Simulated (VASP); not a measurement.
# GaAs, elastic tensor from stress against strain: which settings are enough?

GaAs, F-43m (no. 216), 2 atoms in the cell. R2SCAN, elastic tensor from stress against strain; PAW potentials As, Ga_d (PBE set). VASP 6.6.1.

Wanted: bulk modulus within 1.5 %; shear modulus within 3 %; lowest eigenvalue of the elastic tensor within 5 %.

Geometry: relaxed with this functional.

The series start from Plane-wave cutoff (eV): 430; k mesh: 8x8x8; Strain step: 0.005; SCF threshold (eV): 1e-7; Ions under strain: relaxed at each strain. Each series keeps the choices made before it, and each single choice may use up half of a tolerance. Times cover all steps of a run.

## Plane-wave cutoff (eV)

| Plane-wave cutoff (eV) | Bulk modulus (GPa) | Shear modulus (GPa) | Lowest eigenvalue of the elastic tensor (GPa) |
|---|---|---|---|
| 280 | 71.74 | 46.36 | 58.55 |
| 330 | 71.67 | 45.74 | 57.5 |
| 370 | 73.29 | 48.68 | 62.57 |
| 430 | 73.35 | 48.64 | 62.53 |
| 510 (reference) | 72.98 | 48.15 | 61.72 |

Chosen: 370, the loosest value from which every tighter one stays within half of the tolerance.

## k mesh

| k mesh | Bulk modulus (GPa) | Shear modulus (GPa) | Lowest eigenvalue of the elastic tensor (GPa) |
|---|---|---|---|
| 4x4x4 | 75.02 | 49.07 | 62.65 |
| 6x6x6 | 73.59 | 48.8 | 62.5 |
| 8x8x8 | 73.29 | 48.68 | 62.57 |
| 10x10x10 | 73.18 | 48.63 | 62.57 |
| 12x12x12 (reference) | 73.16 | 48.6 | 62.56 |

Chosen: 6x6x6.

## Strain step

| Strain step | Bulk modulus (GPa) | Shear modulus (GPa) | Lowest eigenvalue of the elastic tensor (GPa) |
|---|---|---|---|
| 0.005 | 73.59 | 48.8 | 62.5 |
| 0.0025 | 73.51 | 49.35 | 63.69 |
| 0.01 | 73.57 | 48.81 | 62.56 |
| 0.02 | 73.54 | 48.6 | 62.12 |
| 0.04 | 73.77 | 48.08 | 61.04 |

Chosen: 0.005.

## SCF threshold (eV)

| SCF threshold (eV) | Bulk modulus (GPa) | Shear modulus (GPa) | Lowest eigenvalue of the elastic tensor (GPa) |
|---|---|---|---|
| 0.001 | 66.14 | 49.58 | 64.07 |
| 0.0001 | 73.81 | 49.68 | 64.47 |
| 1e-5 | 72.5 | 49.63 | 64.3 |
| 1e-7 (reference) | 73.59 | 48.8 | 62.5 |

Chosen: 1e-7; the next looser run is off by more than half of the tolerance, so convergence isn't shown beyond this value.

## Ions under strain

| Ions under strain | Bulk modulus (GPa) | Shear modulus (GPa) | Lowest eigenvalue of the elastic tensor (GPa) |
|---|---|---|---|
| relaxed at each strain | 73.59 | 48.8 | 62.5 |
| clamped | 73.59 | 56.06 | 67.47 |

Chosen: relaxed at each strain.

## All choices together

| Input | Bulk modulus (GPa) | Shear modulus (GPa) | Lowest eigenvalue of the elastic tensor (GPa) |
|---|---|---|---|
| program defaults, k mesh 4x4x4 (naive) | 86.93 | 41.15 | 51.24 |
| chosen settings | 73.59 | 48.8 | 62.5 |
| reference settings throughout | 72.73 | 48.09 | 61.75 |

The chosen settings stay within the tolerance of the reference run, but the reference itself isn't shown to be converged in: SCF threshold (eV).

## The input

INCAR:
```
ALGO     = Normal         # electronic algorithm
EDIFF    = 1E-7           # SCF threshold, eV
EDIFFG   = -0.002         # ionic threshold
ENCUT    = 370            # plane-wave cutoff, eV
IBRION   = 2              # ionic algorithm
ISIF     = 2              # what is computed and relaxed
ISMEAR   = 0              # smearing method
KPAR     = 4            
LASPH    = T              # aspherical terms in the spheres
LCHARG   = F              # write CHGCAR
LMIXTAU  = T            
LREAL    = F              # projectors in reciprocal space
LWAVE    = F              # write WAVECAR
METAGGA  = R2SCAN         # meta-GGA
NELM     = 120            # most SCF steps
NSW      = 30             # ionic steps
PREC     = Accurate       # precision mode
SIGMA    = 0.02           # smearing width, eV
```

KPOINTS:
```
Automatic mesh
0
Gamma
  6 6 6
  0 0 0
```

POSCAR.step1:
```
AsGa
 1.0000000000000000
     0.0000000000000000    2.8347582090977097    2.8347582090977097
     2.8205844180522210    0.0000000000000000    2.8347582090977097
     2.8205844180522210    2.8347582090977097    0.0000000000000000
 As  Ga
   1   1
Direct
  0.7500000000000001  0.7499999999999998  0.7499999999999998
  0.0000000000000000  0.0000000000000000  0.0000000000000000
```

POSCAR.step2:
```
AsGa
 1.0000000000000000
     0.0000000000000000    2.8347582090977097    2.8347582090977097
     2.8489320001431979    0.0000000000000000    2.8347582090977097
     2.8489320001431979    2.8347582090977097    0.0000000000000000
 As  Ga
   1   1
Direct
  0.7499999999999999  0.7499999999999999  0.7499999999999999
  0.0000000000000000  0.0000000000000000 -0.0000000000000000
```

POSCAR.step3:
```
AsGa
 1.0000000000000000
     0.0000000000000000    2.8276713135749656    2.8276713135749656
     2.8347582090977097   -0.0070868955227443    2.8347582090977097
     2.8347582090977097    2.8347582090977097   -0.0070868955227443
 As  Ga
   1   1
Direct
  0.7500000000000002  0.7499999999999998  0.7499999999999999
  0.0000000000000000  0.0000000000000000  0.0000000000000000
```

POSCAR.step4:
```
AsGa
 1.0000000000000000
     0.0000000000000000    2.8418451046204538    2.8418451046204538
     2.8347582090977097    0.0070868955227443    2.8347582090977097
     2.8347582090977097    2.8347582090977097    0.0070868955227443
 As  Ga
   1   1
Direct
  0.7499999999999997  0.7499999999999999  0.7500000000000000
  0.0000000000000000  0.0000000000000000 -0.0000000000000000
```

Commands (each step's output is kept before the next begins):
```
cat potpaw_PBE.64/As/POTCAR potpaw_PBE.64/Ga_d/POTCAR > POTCAR
cp POSCAR.step1 POSCAR
mpirun -np 4 vasp_std > vasp.out
rm WAVECAR CHG
cp POSCAR.step2 POSCAR
mpirun -np 4 vasp_std > vasp.out
rm WAVECAR CHG
cp POSCAR.step3 POSCAR
mpirun -np 4 vasp_std > vasp.out
rm WAVECAR CHG
cp POSCAR.step4 POSCAR
mpirun -np 4 vasp_std > vasp.out
```

Limits: the cell was relaxed beforehand at a higher cutoff and on a dense mesh; whether these settings would do for relaxing it wasn't tried.

The chosen input took VASP 6.6.1 90 s on 4 cores (Intel Xeon 6975P-C (Granite Rapids)), a shared host.

## An input that fails: a tiny strain at low precision (with PREC = Low)

It runs to its end, but against the unchanged starting input it is off by 6.6 % in the bulk modulus, 21 % in the shear modulus, 22 % in the lowest eigenvalue of the elastic tensor.

Strain step: 0.005 becomes 0.0001.

Changes against the starting input:
```
(all steps)
- PREC = Accurate
- EDIFF = 1e-07
+ PREC = Low
+ EDIFF = 0.0001
(POSCAR.step1)
-     2.8205844180522210    0.0000000000000000    2.8347582090977097
-     2.8205844180522210    2.8347582090977097    0.0000000000000000
+     2.8344747332767999    0.0000000000000000    2.8347582090977097
+     2.8344747332767999    2.8347582090977097    0.0000000000000000
-  0.7500000000000001  0.7499999999999998  0.7499999999999998
+  0.7499999999999999  0.7499999999999999  0.7499999999999999
(POSCAR.step2)
-     2.8489320001431979    0.0000000000000000    2.8347582090977097
-     2.8489320001431979    2.8347582090977097    0.0000000000000000
+     2.8350416849186195    0.0000000000000000    2.8347582090977097
+     2.8350416849186195    2.8347582090977097    0.0000000000000000
-  0.7499999999999999  0.7499999999999999  0.7499999999999999
+  0.7499999999999999  0.7500000000000000  0.7499999999999999
(POSCAR.step3)
-     0.0000000000000000    2.8276713135749656    2.8276713135749656
-     2.8347582090977097   -0.0070868955227443    2.8347582090977097
-     2.8347582090977097    2.8347582090977097   -0.0070868955227443
+     0.0000000000000000    2.8346164711872550    2.8346164711872550
+     2.8347582090977097   -0.0001417379104549    2.8347582090977097
+     2.8347582090977097    2.8347582090977097   -0.0001417379104549
(POSCAR.step4)
-     0.0000000000000000    2.8418451046204538    2.8418451046204538
-     2.8347582090977097    0.0070868955227443    2.8347582090977097
-     2.8347582090977097    2.8347582090977097    0.0070868955227443
+     0.0000000000000000    2.8348999470081644    2.8348999470081644
+     2.8347582090977097    0.0001417379104549    2.8347582090977097
+     2.8347582090977097    2.8347582090977097    0.0001417379104549
-  0.7499999999999997  0.7499999999999999  0.7500000000000000
+  0.7499999999999998  0.7500000000000001  0.7499999999999998
```
